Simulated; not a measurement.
**Trial structures of SiGe7: starts and ends**

The calculation used an electronic-structure code, DFT PBE, scalar-relativistic, plane waves, PAW. All cells share a 420 eV cutoff and Γ-centred k meshes spaced about 0.3 Å⁻¹ or finer (0.25 for metals, 2π included). No spin polarisation in the final relaxations.

Each guess was relaxed in cell and atoms at zero pressure, within the symmetry of its start. All energies are static (0 K, no zero-point motion). Coordination counts Ge atoms around Si (those within 1.25 times the shortest such distance or 1.15 times the sum of covalent radii).

```tsv
guess	made from	start group	V start (Å³/atom)	end group	V end (Å³/atom)	coordination at the end	gap on mesh (eV)	E over the lowest end (meV/atom)
1	a cell proposed by chemical analogy	P6_3mc	22.5	P6_3mc	23.3	Si 4	0	15
2	a cell proposed by chemical analogy	P-4m2	22.3	P-4m2	23.4	Si 4	0	0
3	a cell proposed by chemical analogy	R-3m	22.3	R-3m	23.4	Si 3	0	0
4	a cell proposed by chemical analogy	P-43m	22.3	?	?	?	?	?
```

Guess 4 as it starts:

```cif
data_structure
_symmetry_space_group_name_H-M 'P-43m'
_symmetry_Int_Tables_number 215
_cell_length_a 5.6300
_cell_length_b 5.6300
_cell_length_c 5.6300
_cell_angle_alpha 90.000
_cell_angle_beta 90.000
_cell_angle_gamma 90.000
_cell_volume 178.45
loop_
_atom_site_label
_atom_site_type_symbol
_atom_site_symmetry_multiplicity
_atom_site_Wyckoff_symbol
_atom_site_fract_x
_atom_site_fract_y
_atom_site_fract_z
_atom_site_occupancy
Si1 Si 1 a 0.00000 0.00000 0.00000 1
Ge1 Ge 4 e 0.75000 0.75000 0.25000 1
Ge2 Ge 3 c 0.50000 0.50000 0.00000 1
```

**Question.** Fill in the missing row: what does this guess relax into, and where does it rank?

**Answer.** It ends in Si and Ge ordered on diamond sites, space group P-43m (No. 215), with a = 5.718 Å, 23.4 Å³/atom and no gap; its coordination is Si 4. It lies 0 meV/atom over the lowest end, within the noise of guess 3 and below guess 1. Counting Ge atoms around Si, this end and the lowest (guess 2) both have Si 4.

```yaml
crystal:
  lattice:
    - [5.71845, 0.00000, 0.00000]
    - [0.00000, 5.71845, 0.00000]
    - [0.00000, 0.00000, 5.71845]
  atoms:
    - { symbol: Si, position: [0.00000, 0.00000, 0.00000] }
    - { symbol: Ge, position: [0.75330, 0.75330, 0.24670] }
    - { symbol: Ge, position: [0.75330, 0.24670, 0.75330] }
    - { symbol: Ge, position: [0.50000, 0.50000, 0.00000] }
    - { symbol: Ge, position: [0.24670, 0.75330, 0.75330] }
    - { symbol: Ge, position: [0.50000, 0.00000, 0.50000] }
    - { symbol: Ge, position: [0.24670, 0.24670, 0.24670] }
    - { symbol: Ge, position: [0.00000, 0.50000, 0.50000] }
```

Formation energies are uncorrected and refer to the elements' standard structures at the same level.

**Question.** Is the lowest end bound against the elements?

**Answer.** Too close to call: its formation energy is +0.01 eV/atom. The formation energy is too near zero to say whether this cell lies below the elements.

The zero gap of P-4m2, R-3m, P-43m, P6_3mc may come from the functional, which often closes small gaps. With atoms moved at random, P-4m2 and P-43m came back. Without a clear test, and held by symmetry: R-3m and P6_3mc. A lower structure may well exist outside this small set. Some structure types and database cells were kept out of the candidates from the start, so a known form may be missing.

The three lowest ends are degenerate although their Si surroundings differ. In the R-3m cell Si has only three Ge neighbours, which suggests that Si-Si pairs complete the tetrahedral network. Exchanging Si-Ge bonds for Si-Si and Ge-Ge bonds therefore costs almost nothing, as expected for isovalent elements with similar electronegativity and size. The remaining size mismatch is taken up locally: in P-43m the Ge neighbours move slightly towards Si, shortening those bonds. The P6_3mc end is higher despite its fourfold Si, probably because hexagonal stacking introduces eclipsed bonds.

Such weak ordering preference fits the known Si-Ge solid solution, where configurational entropy favours mixing; the results give no support for a distinct ordered ground state. The zero gaps, however, disagree with the semiconducting character of Ge-rich alloys. PBE places the antibonding s-like conduction state at Γ too low in Ge, and its overestimated lattice constant lowers that state further, so the closure should not be read as metallicity caused by ordering.

Cost: 8 of the runs behind this (PBE cell relaxation; inputs of 8 to 16 atoms) took 13 s to 8 min of wall time each (median 78 s), on one thread of Intel Xeon Platinum 8259CL (Skylake/Cascade Lake). Launch command: `dft run input.yaml --threads 1 --pin off --max-ram 2560MiB --backend cpu --events-out ev --progress --plain --runs-dir out`. The hosts were shared, so the times are rough. The program was a development build.
